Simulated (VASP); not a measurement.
# C₂H₆: free-energy profile by metadynamics

C₂H₆, molecule in box, 8 atoms in the cell. PBE, metadynamics on a machine-learned force field; PAW potentials C, H (PBE set).

Temperature (K): 300; Time in all (ps): 300; Hill height (kT): 0.25; Hill width (share of the path): 0.03; Time between hills (fs): 200; Walls at the ends of the path: hills; Force field (from an earlier run): trained on the fly.

## Input

INCAR.step1:
```
ANDERSEN_PROB= 0.014        
ENCUT    = 400            # plane-wave cutoff, eV
HILLS_BIN= 286          
HILLS_H  = 0.0065       
HILLS_W  = 0.072        
IBRION   = 0              # ionic algorithm
ISIF     = 2              # what is computed and relaxed
ISMEAR   = 0              # smearing method
ISYM     = 0            
LCHARG   = False          # write CHGCAR
LWAVE    = False          # write WAVECAR
MDALGO   = 1            
ML_LMLFF = True         
ML_MODE  = run          
ML_OUTBLOCK= 10           
NSW      = 107140         # ionic steps
NWRITE   = 0            
POTIM    = 0.7            # step
PREC     = Normal         # precision mode
RANDOM_SEED= 122943 0 0   
SIGMA    = 0.05           # smearing width, eV
TEBEG    = 300           
```

INCAR.step2, as INCAR.step1 but for:
```
- RANDOM_SEED = 122943 0 0
+ RANDOM_SEED = 82945 0 0
```

INCAR.step3 to INCAR.step4 change the same tag again: RANDOM_SEED = 264239 0 0, 1236 0 0.

KPOINTS:
```
k-points
0
Gamma
  1 1 1
```

ICONST:
```
T 3 1 2 8 5
T 3 1 2 8 7
```

PENALTYPOT:
```
-1.6131 2.48 0.1204
1.6143 2.48 0.1204
-1.7817 2.48 0.1204
1.7829 2.48 0.1204
-1.9503 2.48 0.1204
1.9515 2.48 0.1204
-2.1189 2.48 0.1204
2.1201 2.48 0.1204
```

POSCAR.step1:
```
H3C
   1.00000000000000
     9.0000000000000000    0.0000000000000000    0.0000000000000000
     0.0000000000000000    8.5000000000000000    0.0000000000000000
     0.0000000000000000    0.0000000000000000    9.0000000000000000
  C               H
     2     6
Direct
  0.4498191500    0.5273607500    0.4385046400
  0.5508132400    0.4664903300    0.5659840100
  0.3361975200    0.4704911900    0.4457099900
  0.4181383000    0.6517487700    0.4394222900
  0.5010865000    0.4962953900    0.3286032900
  0.6571412000    0.5290262500    0.5676206500
  0.5641577300    0.3344090700    0.5497891700
  0.4998519200    0.4906428000    0.6797303600
```

Commands (each step's output is kept before the next begins):
```
cat potpaw_PBE.64/C/POTCAR potpaw_PBE.64/H/POTCAR > POTCAR
cp ../ML_FF ML_FF
# POSCAR: frame 29 of ../XDATCAR.path
cp INCAR.step1 INCAR
cp POSCAR.step1 POSCAR
mpirun -np 4 vasp_gam > vasp.out
cp CONTCAR POSCAR
cp HILLSPOT PENALTYPOT
cp INCAR.step2 INCAR
mpirun -np 4 vasp_gam > vasp.out
cp CONTCAR POSCAR
cp HILLSPOT PENALTYPOT
cp INCAR.step3 INCAR
mpirun -np 4 vasp_gam > vasp.out
cp CONTCAR POSCAR
cp HILLSPOT PENALTYPOT
cp INCAR.step4 INCAR
mpirun -np 4 vasp_gam > vasp.out
```

## Result

- Free-energy barrier (eV): 0.104
- Highest less lowest point of the profile (eV): 0.109
- Lowest point at: 1.13
- Standard error (eV): 0.002
- Barrier from the other side (eV): 0.109
- Free energy of the end less the start (eV): -0.005
- Sampled time (ps): 300.0
- Mean temperature (K): 302
- Hills: 1496
- Passages between the ends: 399

Free energy along the coordinate:

| Coordinate (rad) | Free energy (eV) |
|---|---|
| -1.204 | 0.000 |
| -1.011 | 0.002 |
| -0.818 | 0.009 |
| -0.626 | 0.043 |
| -0.433 | 0.065 |
| -0.240 | 0.087 |
| -0.048 | 0.104 |
| 0.145 | 0.104 |
| 0.338 | 0.085 |
| 0.530 | 0.053 |
| 0.723 | 0.024 |
| 0.916 | 0.005 |
| 1.109 | -0.004 |

Reaction coordinate: torsion H3-C1-C2-H8.

ICONST:
```
T 3 1 2 8 5
T 3 1 2 8 7
```

HILLSPOT:
```
-1.61310   2.48000   0.12040
   1.61430   2.48000   0.12040
  -1.78170   2.48000   0.12040
   1.78290   2.48000   0.12040
  -1.95030   2.48000   0.12040
   1.95150   2.48000   0.12040
  -2.11890   2.48000   0.12040
   2.12010   2.48000   0.12040
  -1.15784   0.00650   0.07200
  -1.18462   0.00650   0.07200
  -1.03417   0.00650   0.07200
  -1.18592   0.00650   0.07200
[... 1487 further lines ...]
   0.08748   0.00650   0.07200
   0.19844   0.00650   0.07200
   0.90946   0.00650   0.07200
  -0.24815   0.00650   0.07200
   1.18261   0.00650   0.07200
```

HILLSPOT.step1:
```
-1.61310   2.48000   0.12040
   1.61430   2.48000   0.12040
  -1.78170   2.48000   0.12040
   1.78290   2.48000   0.12040
  -1.95030   2.48000   0.12040
   1.95150   2.48000   0.12040
  -2.11890   2.48000   0.12040
   2.12010   2.48000   0.12040
  -1.15784   0.00650   0.07200
  -1.18462   0.00650   0.07200
  -1.03417   0.00650   0.07200
  -1.18592   0.00650   0.07200
[... 365 further lines ...]
   0.99909   0.00650   0.07200
   0.13889   0.00650   0.07200
   0.10311   0.00650   0.07200
   0.38695   0.00650   0.07200
   0.09177   0.00650   0.07200
```

HILLSPOT.step2:
```
-1.61310   2.48000   0.12040
   1.61430   2.48000   0.12040
  -1.78170   2.48000   0.12040
   1.78290   2.48000   0.12040
  -1.95030   2.48000   0.12040
   1.95150   2.48000   0.12040
  -2.11890   2.48000   0.12040
   2.12010   2.48000   0.12040
  -1.15784   0.00650   0.07200
  -1.18462   0.00650   0.07200
  -1.03417   0.00650   0.07200
  -1.18592   0.00650   0.07200
[... 739 further lines ...]
   1.12814   0.00650   0.07200
   0.54355   0.00650   0.07200
   0.92405   0.00650   0.07200
   0.68533   0.00650   0.07200
   0.57969   0.00650   0.07200
```

HILLSPOT.step3:
```
-1.61310   2.48000   0.12040
   1.61430   2.48000   0.12040
  -1.78170   2.48000   0.12040
   1.78290   2.48000   0.12040
  -1.95030   2.48000   0.12040
   1.95150   2.48000   0.12040
  -2.11890   2.48000   0.12040
   2.12010   2.48000   0.12040
  -1.15784   0.00650   0.07200
  -1.18462   0.00650   0.07200
  -1.03417   0.00650   0.07200
  -1.18592   0.00650   0.07200
[... 1113 further lines ...]
   0.29435   0.00650   0.07200
   0.12758   0.00650   0.07200
  -1.27889   0.00650   0.07200
  -1.00471   0.00650   0.07200
  -0.18091   0.00650   0.07200
```

REPORT:
```
MDALGO =   1
         ANDERSEN_PROB =  0.01400000
               SCALING =       0
                 CNEXP =     9.000   14.000
             HILLS_BIN =         286
               HILLS_H =  0.00650000
               HILLS_W =  0.07200000
       HILLS_MAXSTRIDE =      1
          HILLS_STRIDE =  1.50000000
      HILLS_VARIABLE_W =           F
           RANDOM_SEED =              1236                0                0

   original number of atomic DOF:         21
   number of independent constraints:      0
   number of active DOF:                  21

========================================
         MD step No.      10
========================================

  >Monit_coord
   mc> T         -1.15496

  >Energies
                    E_tot             E_pot             E_kin               EPS                ES
   e_b>   -0.40105856E+02   -0.40369596E+02    0.26373969E+00    0.00000000E+00    0.00000000E+00

  >Metadynamics
   fic_p>  -1.15496

  >Temperature
               T_sim     T_inst
   tmprt>    300.000    291.481

  >Thermostat, num. of collisions:                0

           RANDOM_SEED =              1236              620                0

[... 10712 further written steps ...]

========================================
         MD step No.  107140
========================================

  >Monit_coord
   mc> T          0.61190

  >Energies
                    E_tot             E_pot             E_kin               EPS                ES
   e_b>   -0.40043071E+02   -0.40245739E+02    0.20266751E+00    0.00000000E+00    0.00000000E+00

  >Metadynamics
   fic_p>   0.61190

  >Temperature
               T_sim     T_inst
   tmprt>    300.000    223.985

  >Thermostat, num. of collisions:                0

           RANDOM_SEED =              1236           642680                6
```

REPORT.step1:
```
MDALGO =   1
         ANDERSEN_PROB =  0.01400000
               SCALING =       0
                 CNEXP =     9.000   14.000
             HILLS_BIN =         286
               HILLS_H =  0.00650000
               HILLS_W =  0.07200000
       HILLS_MAXSTRIDE =      1
          HILLS_STRIDE =  1.50000000
      HILLS_VARIABLE_W =           F
           RANDOM_SEED =            122943                0                0

   original number of atomic DOF:         21
   number of independent constraints:      0
   number of active DOF:                  21

  Atomic velocities initialized by STEP_tb

========================================
         MD step No.      10
========================================

  >Monit_coord
   mc> T         -0.89464

  >Energies
                    E_tot             E_pot             E_kin               EPS                ES
   e_b>   -0.40078396E+02   -0.40326087E+02    0.24769120E+00    0.00000000E+00    0.00000000E+00

  >Metadynamics
   fic_p>  -0.89464

  >Temperature
               T_sim     T_inst
   tmprt>    300.000    273.745

  >Thermostat, num. of collisions:                1

           RANDOM_SEED =            122943              660                0

[... 10712 further written steps ...]

========================================
         MD step No.  107140
========================================

  >Monit_coord
   mc> T          0.56435

  >Energies
                    E_tot             E_pot             E_kin               EPS                ES
   e_b>   -0.39708142E+02   -0.40162497E+02    0.45435493E+00    0.00000000E+00    0.00000000E+00

  >Metadynamics
   fic_p>   0.56435

  >Temperature
               T_sim     T_inst
   tmprt>    300.000    502.146

  >Thermostat, num. of collisions:                0

           RANDOM_SEED =            122943           642720                6
```

REPORT.step2:
```
MDALGO =   1
         ANDERSEN_PROB =  0.01400000
               SCALING =       0
                 CNEXP =     9.000   14.000
             HILLS_BIN =         286
               HILLS_H =  0.00650000
               HILLS_W =  0.07200000
       HILLS_MAXSTRIDE =      1
          HILLS_STRIDE =  1.50000000
      HILLS_VARIABLE_W =           F
           RANDOM_SEED =             82945                0                0

   original number of atomic DOF:         21
   number of independent constraints:      0
   number of active DOF:                  21

========================================
         MD step No.      10
========================================

  >Monit_coord
   mc> T          0.65843

  >Energies
                    E_tot             E_pot             E_kin               EPS                ES
   e_b>   -0.39793008E+02   -0.40084821E+02    0.29181291E+00    0.00000000E+00    0.00000000E+00

  >Metadynamics
   fic_p>   0.65843

  >Temperature
               T_sim     T_inst
   tmprt>    300.000    322.507

  >Thermostat, num. of collisions:                0

           RANDOM_SEED =             82945              620                0

[... 10712 further written steps ...]

========================================
         MD step No.  107140
========================================

  >Monit_coord
   mc> T          1.00049

  >Energies
                    E_tot             E_pot             E_kin               EPS                ES
   e_b>   -0.39931935E+02   -0.40238911E+02    0.30697515E+00    0.00000000E+00    0.00000000E+00

  >Metadynamics
   fic_p>   1.00049

  >Temperature
               T_sim     T_inst
   tmprt>    300.000    339.264

  >Thermostat, num. of collisions:                0

           RANDOM_SEED =             82945           642680                6
```

REPORT.step3:
```
MDALGO =   1
         ANDERSEN_PROB =  0.01400000
               SCALING =       0
                 CNEXP =     9.000   14.000
             HILLS_BIN =         286
               HILLS_H =  0.00650000
               HILLS_W =  0.07200000
       HILLS_MAXSTRIDE =      1
          HILLS_STRIDE =  1.50000000
      HILLS_VARIABLE_W =           F
           RANDOM_SEED =            264239                0                0

   original number of atomic DOF:         21
   number of independent constraints:      0
   number of active DOF:                  21

========================================
         MD step No.      10
========================================

  >Monit_coord
   mc> T          1.27156

  >Energies
                    E_tot             E_pot             E_kin               EPS                ES
   e_b>   -0.39936848E+02   -0.40202748E+02    0.26589971E+00    0.00000000E+00    0.00000000E+00

  >Metadynamics
   fic_p>   1.27156

  >Temperature
               T_sim     T_inst
   tmprt>    300.000    293.868

  >Thermostat, num. of collisions:                0

           RANDOM_SEED =            264239              620                0

[... 10712 further written steps ...]

========================================
         MD step No.  107140
========================================

  >Monit_coord
   mc> T         -1.10127

  >Energies
                    E_tot             E_pot             E_kin               EPS                ES
   e_b>   -0.40098082E+02   -0.40276009E+02    0.17792671E+00    0.00000000E+00    0.00000000E+00

  >Metadynamics
   fic_p>  -1.10127

  >Temperature
               T_sim     T_inst
   tmprt>    300.000    196.642

  >Thermostat, num. of collisions:                0

           RANDOM_SEED =            264239           642681                6
```

Limits: ML_FF is the force field of an earlier training run on this subject; XDATCAR.path is a slow pass along the coordinate on that force field; the nuclei move classically; forces come from a force field fitted to DFT on this subject alone.

VASP 6.6.1 took 142 s on 4 cores (AMD EPYC 9R45 (Zen 5)), a shared host.
